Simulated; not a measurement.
**LaAs (zincblende): the band gap by level of theory**

All numbers come from a PAW code. The cell comes from a prototype generator: it can be a known phase or a hypothetical one. No magnetic order is allowed.

LaAs (zincblende), relaxed with r2SCAN. It is cubic, F-43m (No. 216); a = 6.800 Å in the conventional setting, 39.31 Å³ an atom. Around La lie 4 As at 2.94 Å; around As lie 4 La at 2.94 Å.

```cif
data_structure
_symmetry_space_group_name_H-M 'F-43m'
_symmetry_Int_Tables_number 216
_cell_length_a 6.8003
_cell_length_b 6.8003
_cell_length_c 6.8003
_cell_angle_alpha 90.000
_cell_angle_beta 90.000
_cell_angle_gamma 90.000
_cell_volume 314.47
loop_
_atom_site_label
_atom_site_type_symbol
_atom_site_symmetry_multiplicity
_atom_site_Wyckoff_symbol
_atom_site_fract_x
_atom_site_fract_y
_atom_site_fract_z
_atom_site_occupancy
La1 La 4 a 0.00000 0.00000 0.00000 1
As1 As 4 d 0.25000 0.25000 0.75000 1
```

Relaxed lattice by functional, symmetry kept:

| functional | k mesh | a (Å) | volume (Å³/atom) |
| --- | --- | --- | --- |
| PBE | 6×6×6 | 6.808 | 39.45 |
| r2SCAN | 6×6×6 | 6.800 | 39.31 |
| PBEsol | 6×6×6 | 6.718 | 37.91 |
| LDA | 6×6×6 | 6.661 | 36.95 |
| HSE06 | 4×4×4 | 6.796 | 39.24 |

Gaps on the r2SCAN cell, each the least over its mesh and the special points:

| level | k mesh | gap (eV) | kind | edges | least direct gap (eV) | rough cost |
| --- | --- | --- | --- | --- | --- | --- |
| LDA | 6×6×6 | 1.33 | direct | W | 1.33 | 4 core-seconds |
| PBE | 6×6×6 | 1.44 | direct | W | 1.44 | 7 core-seconds |
| PBE+SOC | 6×6×6 | 1.36 | direct | W | 1.36 | 19 core-seconds |
| r2SCAN | 6×6×6 | 1.68 | direct | W | 1.68 | 8 core-seconds |
| HSE06 | 4×4×4 | 2.01 | direct | W | 2.01 | 90 core-seconds |
| HSE06+SOC | 4×4×4 | 1.91 | direct | W | 1.91 | 9 core-minutes |
| DDH-PBE0 | 4×4×4 | 2.02 | direct | W | 2.02 | 2 core-minutes |
| PBE0 | 4×4×4 | 2.66 | direct | W | 2.66 | 100 core-seconds |
| Hartree-Fock | 4×4×4 | 7.04 | direct | W | 7.04 | 110 core-seconds |

PBE: smearing of 0.02 eV; the others have fixed occupations.
Wave cutoffs: 420 eV, 500 eV (r2SCAN). Set aside, since their points miss a band edge that the other levels read or their mesh is too coarse: LC-ωPBE.
Costs come from shared machines and give only the order; PBE's includes the band path. The runs had 2 threads of Arm Neoverse V1 (shared host).

HSE06 gives a direct gap of 2.01 eV at W. Spin-orbit coupling changes the PBE gap by -0.09 eV, to 1.36 eV; at Γ the threefold valence level splits into a fourfold and a twofold level 0.16 eV apart, the fourfold one on top. Spin-orbit coupling changes the HSE06 gap by -0.10 eV, to 1.91 eV; at Γ the threefold valence level splits into a fourfold and a twofold level 0.18 eV apart, the fourfold one on top.

r2SCAN covers 43 % of the step from PBE to HSE06, while HSE06 needs about 11 times r2SCAN's cost (on a coarser mesh). For gaps to 0.1 eV, spin-orbit coupling (up to 0.10 eV here) is at the margin. All these functionals give a gap of the same kind, direct.

r2SCAN (ground state on 6×6×6): ε∞: 7.37 in all directions. Born charges, averaged over directions: La +3.17, As -3.17 e. PBE (ground state on 6×6×6): ε∞: 8.19 in all directions. Born charges, averaged over directions: La +3.15, As -3.15 e.

On the PBEsol cell (a = 6.718 Å), with PBEsol: The optical mode at Γ lies at 168 cm⁻¹ without the longitudinal term. With the long-range field the highest mode reaches 209 cm⁻¹. The electronic dielectric tensor ε∞ is 8.58 in all directions. With the ions relaxed, ε⁰ is 13.2 in all directions. Born charges, averaged over directions: La +3.13, As -3.13 e.

Only the levels marked +SOC include spin-orbit coupling.

The meshes of the hybrids are coarse, so their gaps aren't converged to the digits shown.
